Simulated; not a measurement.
The cell is an ordered 8-atom cell of AlIn3As4 on the zincblende lattice (P-4m2); cell and atoms were relaxed with r2SCAN. It is tetragonal, P-4m2 (No. 115); conventional cell a = 4.239 Å, c = 11.996 Å, 26.95 Å³ an atom. Around Al lie 4 As at 2.50 Å; around As lie 2 Al at 2.50 Å and 2 In at 2.64 Å; around In lie 4 As at 2.63–2.64 Å; around As lie 4 In at 2.63 Å; around In lie 4 As at 2.63 Å.

```cif
data_structure
_symmetry_space_group_name_H-M 'P-4m2'
_symmetry_Int_Tables_number 115
_cell_length_a 4.2393
_cell_length_b 4.2393
_cell_length_c 11.9962
_cell_angle_alpha 90.000
_cell_angle_beta 90.000
_cell_angle_gamma 90.000
_cell_volume 215.59
loop_
_atom_site_label
_atom_site_type_symbol
_atom_site_symmetry_multiplicity
_atom_site_Wyckoff_symbol
_atom_site_fract_x
_atom_site_fract_y
_atom_site_fract_z
_atom_site_occupancy
Al1 Al 1 a 0.00000 0.00000 0.00000 1
As1 As 2 g 0.00000 0.50000 0.10975 1
In1 In 2 f 0.50000 0.50000 0.24075 1
As2 As 2 g 0.50000 0.00000 0.37035 1
In2 In 1 d 0.00000 0.00000 0.50000 1
```

The questions ask for values computed with an electronic-structure code on this geometry. No magnetic order. The prototype was imposed, so other structures may be more stable.

**Question.** What gap does r2SCAN give, and where are the band edges?

**Answer.** r2SCAN gives a direct gap of 0.59 eV at Γ.

**Question.** What does PBE give for the gap (6×6×2 mesh)?

**Answer.** With PBE the gap is 0.13 eV and direct, at Γ. The gap differs by -0.46 eV from r2SCAN's.

**Question.** How does the gap change from r2SCAN to PBE+SOC (6×6×2)?

**Answer.** PBE+SOC gives a direct gap of 0.02 eV at Γ. (This is within a few times the smearing of 0.02 eV, so the filling near the edges can be smeared.) Spin-orbit coupling itself accounts for -0.10 eV. The gap differs by -0.57 eV from r2SCAN's.

Only the levels marked +SOC include spin-orbit coupling.

Gaps or overlaps of about a tenth of an eV are at the limit of these meshes: between the points read a gap can be smaller or closed.

Small gaps with spin-orbit coupling can be splittings of inverted bands, not the fundamental gap; semilocal functionals often invert bands that the real crystal keeps in order.

Gaps under 0.1 eV (PBE+SOC) can't be told from a closed one: the bands may be in normal order or already inverted, which a gap's size doesn't show.

Time and hardware: 5 timed runs behind this (inputs of 8 atoms) took 17 to 90 s of wall time each (median 28 s), on 4 threads of Arm Neoverse V2. Among them: r2SCAN single point, 17 s; PBE band structure, 21 s; PBE relaxation, 28 s; r2SCAN relaxation, 65 s. Launch command: `dft run input.yaml --threads 4 --pin off --max-ram 6451MiB --backend cpu --events-out ev --progress --plain --runs-dir out`. The times give a sense of scale, and aren't a controlled comparison. The hosts were shared with other jobs. The program was a development build.
